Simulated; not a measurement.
input.yaml

```yaml
crystal:
  lattice:
    - [0.0, 3.9266561505, 3.9266561505]
    - [3.9266561505, 0.0, 3.9266561505]
    - [3.9266561505, 3.9266561505, 0.0]
  atoms:
    - { symbol: Na, position: [0.125, 0.125, 0.125] }
    - { symbol: Na, position: [0.875, 0.875, 0.875] }
hamiltonian:
  xc: revpbe
  pseudopotentials:
    kind: paw
    paw:
      Na: "pseudopotentials/Na.paw"
basis:
  ecutwfc: 420
  fft_grid_basis: typed
kpoints:
  mp_grid: { grid: [8, 8, 8], shift: [0, 0, 0] }
magnetization:
  spin_polarized: false
scf:
  occupations: { method: fermi_dirac, width: 0.1 }
  lower_state_search: "off"
output:
  stress: true
```

Output

```
Engine: dft, aarch64-unknown-linux-gnu
Pseudopotentials: kind: paw
Pseudopotential: Na, paw, valence charge 9, recommended cutoff 420 eV (normal) 
Functional definition: revPBE
  parameter kappa = 1.245
  parameter beta = 0.06672455060314922
  exchange = pbe_x(kappa = kappa, mu = beta*pi^2/3)
  correlation = pbe_c(beta = beta)
Crystal: 2 atoms, lattice volume = 121.087 Å³
Basis set: ecut = 420 eV, 2421 PW (Γ)
Bands: 13, of which v1, the nominal top of the filled ones, is band 9 counted from 1 (8 counted from 0)
Symmetry: 48 space group operations
Space group: Fd-3m (ITA 227), of the structure as read, at distance tolerance 4.9e-5 Å
k-points: 29 of 512
Non-local potential: Na, projectors of the file, l = 0: 3, l = 1: 2, l = 2: 1
PAW form: soft (Blöchl's): semilocal exchange-correlation on the pseudo side does not see the compensation charge
PAW frozen core: Na, regenerated for the run's functional, and the local potential with it (the file was generated under x = pbe(κ = 0.804, μ = 0.2195149727645171), c = pbe(β = 0.06672455060314922))
PAW one-centre angular grid: Na, 110 points (default); XC on 64 Gauss nodes
Initial density: superposition of atomic densities (neutral atoms: chi_scale 0, normalization atom), corrected by the library's trained network
Initial wavefunctions: pseudopotential atomic-orbital guess
Functional: x = revpbe(κ = 1.245, μ = 0.2195149727645171), c = pbe(β = 0.06672455060314922)
SCF iter   1: F=—  HF=-2976.107201 eV  |F-HF|=—  |Δ(HF+E_count)|=         —  Δρ=1.56e-3  dr2=1.65e-3  ethr=1.77e-3  ⟨swp⟩=4.2  Hψ=1829  notcnv=0
SCF iter   2: F=—  HF=-2976.106078 eV  |F-HF|=—  |Δ(HF+E_count)|=   1.12e-3  Δρ=4.07e-4  dr2=2.67e-4  ethr=9.15e-6  ⟨swp⟩=2.0  Hψ=867  notcnv=0
SCF iter   3: F=—  HF=-2976.106349 eV  |F-HF|=—  |Δ(HF+E_count)|=   2.71e-4  Δρ=1.90e-4  dr2=1.10e-4  ethr=1.48e-6  ⟨swp⟩=2.8  Hψ=614  notcnv=0
SCF iter   4: F=—  HF=-2976.106427 eV  |F-HF|=—  |Δ(HF+E_count)|=   7.79e-5  Δρ=7.06e-5  dr2=1.97e-5  ethr=6.12e-7  ⟨swp⟩=2.0  Hψ=410  notcnv=0
SCF iter   5: F=—  HF=-2976.106429 eV  |F-HF|=—  |Δ(HF+E_count)|=   2.12e-6  Δρ=2.21e-5  dr2=8.04e-7  ethr=1.09e-7  ⟨swp⟩=2.0  Hψ=410  notcnv=0
SCF iter   6: F=-2976.106431 eV  HF=-2976.106431 eV  |F-HF|=1.25e-7  |Δ(HF+E_count)|=   1.73e-6  Δρ=4.72e-6  dr2=3.73e-8  ethr=5.56e-10  ⟨swp⟩=2.8  Hψ=1436  notcnv=0
SCF 1 converged in 6 iterations: F = -2976.106431 eV  dr2 = 3.73e-8
SCF converged after 6 iterations
Free energy (F): -2976.106431 eV
Harris-Foulkes:  -2976.106431 eV  (|F-HF|=1.25e-7)
Internal energy: -2976.069011 eV  (E = F + TS)
E sigma→0 (E₀):  -2976.087721 eV
Entropy (-TS):   -0.037420 eV (-18.710 meV/atom)
Fermi energy:    0.133658 eV
--- Per-component energies (eV) ---
  E_band       = -519.291319
  E_kinetic    = 239.535361
  E_local      = -3266.533962  (includes V_loc(G=0)·N_el)
  E_nonlocal   = 229.715551
  E_hartree    = 1227.260963
  E_xc         = -76.324078
  E_vxc        = -97.438321  (∫ρ·V_xc dr)
  E_paw        = -529.641283  (= ΣΔE_a)
  E_vpaw       = -79.087474  (= ΣTr[D̂ρ^β])
  E_aug_tail   = -0.000068  (compensation charges beyond the density's cutoff)
  E_ewald      = -800.045422
  E_core_change = -0.036072  (= ΣΔE_core)
  E_smearing   = -0.037420  (= −TS)
  E_closure    = -0.000000  (closes the sum)
  Σ components = -2976.106431   (vs F -2976.106431, Δ=0.00e0)
--- Stress (GPa, compression-positive) ---
       -0.084413      -0.000000       0.000000
        0.000000      -0.084413       0.000000
        0.000000      -0.000000      -0.084413
  P = ⅓ Tr σ = -0.0844 GPa (-0.844 kbar)
```

The revPBE equation of state behind this (2 atoms in its input) took 0.89 s of wall time on 2 threads of Arm Neoverse V2. The host was shared, so the time is rough. The program was a development build.
